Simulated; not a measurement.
## Structure search for TaTi4

Method: DFT PBE, scalar-relativistic, plane waves, PAW. All cells share a 420 eV cutoff and Γ-centred k meshes spaced at most about 0.3 Å⁻¹ (about 0.25 or finer for metals, 2π included). No spin polarisation.

Energies over the elements count from the elements' standard structures at the same level, with no fitted energy shifts.

Temperature and zero-point effects are left out. Only the structures computed here compete, so a lower one can exist. The k mesh leaves some 4 meV/atom of noise in the energy of each metallic cell. These runs have no spin–orbit coupling, which can matter for Ta.

Invented guesses were relaxed alike, and ends that match in structure were merged. ΔE counts from the first row. Coordination counts all near atoms (those within 1.25 times the shortest distance at each site; a plus sign parts nearer from farther groups; a slash parts the counts of unlike sites). The ends were matched against large subsets of the Crystallography Open Database and the Materials Project, so a missing match doesn't prove that a structure is unreported.

```
#                         reached from  type and space group  atoms  Å³/atom     coordination  ΔE (meV/atom)  gap on mesh (eV)  in databases
1  a cell proposed by chemical analogy    P6_3/mmc (No. 194)     10     17.6     Ta 12, Ti 12              0              0.00      no match
2  a cell proposed by chemical analogy         Fmmm (No. 69)      5     17.5   Ta 8+6, Ti 8+6             31              0.00      no match
3  a cell proposed by chemical analogy         I4/m (No. 87)      5     17.4   Ta 8+6, Ti 8+6             36              0.00      no match
4  a cell proposed by chemical analogy        R-3m (No. 166)      5     17.4   Ta 8+6, Ti 8+6             38              0.00      no match
5  a cell proposed by chemical analogy      I4/mmm (No. 139)      5     17.4   Ta 8+6, Ti 8+6             42              0.00      no match
6                          random cell      I4/mmm (No. 139)      5     17.5     Ta 8+8, Ti 9             75              0.00      no match
7                          random cell       Pm-3m (No. 221)      5     18.6  Ta 12+8, Ti 2/6            872              0.00      no match
8                          random cell       Im-3m (No. 229)      5     21.6     Ta 8, Ti 2+6            953              0.00      no match
9                          random cell      P6/mmm (No. 191)      5     24.6   Ta 2+6, Ti 2/6           1116              0.00      no match
```

The lowest: Space group P6_3/mmc (No. 194), hexagonal, a = 2.930 Å, c = 23.741 Å. Around Ti on its first site lie 12 Ti at 2.87–2.93 Å; Ti on its second site has 9 Ti at 2.87–2.93 Å and 3 Ta at 2.97 Å; Ta is surrounded by 6 Ta at 2.93 Å and 6 Ti at 2.97 Å. Its energy over the elements is +0.06 eV/atom. The separate elements lie lower, so it is unstable against them. An observed structure of this formula, if there is one, may be missing.

```
CELL_PARAMETERS angstrom
2.92976 0.00000 0.00000
-1.46488 2.53725 0.00000
0.00000 0.00000 23.74084
ATOMIC_POSITIONS crystal
Ti 0.33333 0.66667 0.04964
Ti 0.66667 0.33333 0.14720
Ti 0.66667 0.33333 0.35280
Ti 0.33333 0.66667 0.85280
Ti 0.66667 0.33333 0.95036
Ti 0.66667 0.33333 0.54964
Ti 0.33333 0.66667 0.45036
Ti 0.33333 0.66667 0.64720
Ta 0.33333 0.66667 0.25000
Ta 0.66667 0.33333 0.75000
```

The second: Space group Fmmm (No. 69), orthorhombic, a = 3.262 Å, b = 4.623 Å, c = 23.149 Å. Ti on its first site has 8 Ti at 2.80–2.85 Å and 6 Ti at 3.24–3.29 Å; Ti on its second site has 2 Ta at 2.83 Å, 6 Ti at 2.83–2.85 Å, 4 Ti at 3.26–3.29 Å and 2 Ta at 3.27 Å; Ta is surrounded by 4 Ti at 2.83 Å, 4 Ta at 2.83 Å, 2 Ta at 3.26 Å and 4 Ti at 3.27 Å. Counting all near atoms, the first has Ta 12, Ti 12 and the second has Ta 8+6, Ti 8+6. Cells relaxed within their symmetry can be saddle points. Some structure types and database cells were kept out of the candidates from the start, so a known form may be missing.
